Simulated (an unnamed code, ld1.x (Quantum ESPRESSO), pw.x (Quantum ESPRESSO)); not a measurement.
**What a changed setting does to a pw.x run (fcc Ru)**

Potential: norm-conserving Troullier–Martins (Kleinman–Bylander form), ld1.x (Quantum ESPRESSO) 7.5, PBE; core [Kr], reference 4d7 5s1 5p0; waves: 5s (bound): rc 2.25 bohr; 5p (bound, empty): rc 3.05 bohr; 4d (bound): rc 1.20 bohr; local part: all-electron potential smoothed inside 2.50 bohr (lloc = -1); core correction: a·sin(br)/r model core, default radius (core density twice the valence density).

The reference run (k-mesh 15³, cutoffs 110/440 Ry, Fermi–Dirac 0.01 Ry, mixing_beta 0.4, conv_thr 1e-9, no spin) gives 2.16 GPa at 13.814 Å³/atom, where all-electron LAPW gives 0.83 GPa. This run, with its own iteration cap, changes tot_charge to 3, a wrong or extreme entry chosen on purpose.

```
&control
  calculation='scf', prefix='x', pseudo_dir='./', outdir='./tmp', tstress=.true., disk_io='none'
/
&system
  ibrav=0, nat=1, ntyp=1, ecutwfc=110, ecutrho=440, nbnd=11,
  occupations='smearing', smearing='fd', degauss=0.01, tot_charge=3
/
&electrons
  conv_thr=1e-09, mixing_beta=0.4, electron_maxstep=70
/
ATOMIC_SPECIES
Ru 1.0 Ru.UPF
CELL_PARAMETERS angstrom
  0.00000000 1.90442183 1.90442183
  1.90442183 0.00000000 1.90442183
  1.90442183 1.90442183 0.00000000
ATOMIC_POSITIONS crystal
Ru 0.0000 0.0000 0.0000
K_POINTS automatic
15 15 15 0 0 0
```

```bash
pw.x < Ru.scf.in > Ru.scf.out
```

**Question.** How does the run end?

**Answer.** It converges in 7 iterations; the free energy moves by -44.08 eV/atom and the pressure by -714.82 GPa. The cell is charged against a uniform background, so energy and pressure depend on the zero of the potential and are not those of the crystal.

```
Message from routine setup:
     using ibrav=0 with symmetry is DISCOURAGED, use correct ibrav instead
     lattice parameter (alat)  =       5.0895  a.u.
     unit-cell volume          =      93.2215 (a.u.)^3
     number of electrons       =         5.00
     number of Kohn-Sham states=           11
     kinetic-energy cutoff     =     110.0000  Ry
     charge density cutoff     =     440.0000  Ry
     scf convergence threshold =      1.0E-09
     Exchange-correlation= PBE
     number of k points=   120  Fermi-Dirac smearing, width (Ry)=  0.0100
     iteration #  1     ecut=   110.00 Ry     beta= 0.40
     total energy              =     -51.30451975 Ry
     estimated scf accuracy    <       0.06290154 Ry
     iteration #  2     ecut=   110.00 Ry     beta= 0.40
     total energy              =     -51.30682447 Ry
     estimated scf accuracy    <       0.00580801 Ry
     iteration #  3     ecut=   110.00 Ry     beta= 0.40
     total energy              =     -51.30791707 Ry
     estimated scf accuracy    <       0.00009044 Ry
     iteration #  4     ecut=   110.00 Ry     beta= 0.40
     total energy              =     -51.30792091 Ry
     estimated scf accuracy    <       0.00000081 Ry
     iteration #  5     ecut=   110.00 Ry     beta= 0.40
     total energy              =     -51.30792110 Ry
     estimated scf accuracy    <       0.00000005 Ry
     iteration #  6     ecut=   110.00 Ry     beta= 0.40
     total energy              =     -51.30792111 Ry
     estimated scf accuracy    <          1.3E-09 Ry
     iteration #  7     ecut=   110.00 Ry     beta= 0.40
     the Fermi energy is    13.3811 ev
!    total energy              =     -51.30792111 Ry
     estimated scf accuracy    <          8.2E-11 Ry
     smearing contrib. (-TS)   =      -0.00907327 Ry
     The total energy is F=E-TS. E is the sum of the following terms:
     one-electron contribution =       8.69393307 Ry
     hartree contribution      =       1.34749299 Ry
     xc contribution           =     -20.57275928 Ry
     ewald contribution        =     -40.76751462 Ry
     convergence has been achieved in   7 iterations
          total   stress  (Ry/bohr**3)                   (kbar)     P=    -7126.63
     Message from routine punch:
     Nothing written, as per user request (disk_io='none')
```

The run took about 26 s on one core of a shared host (Neoverse-V1, 32 threads, 247 GiB, load 14).
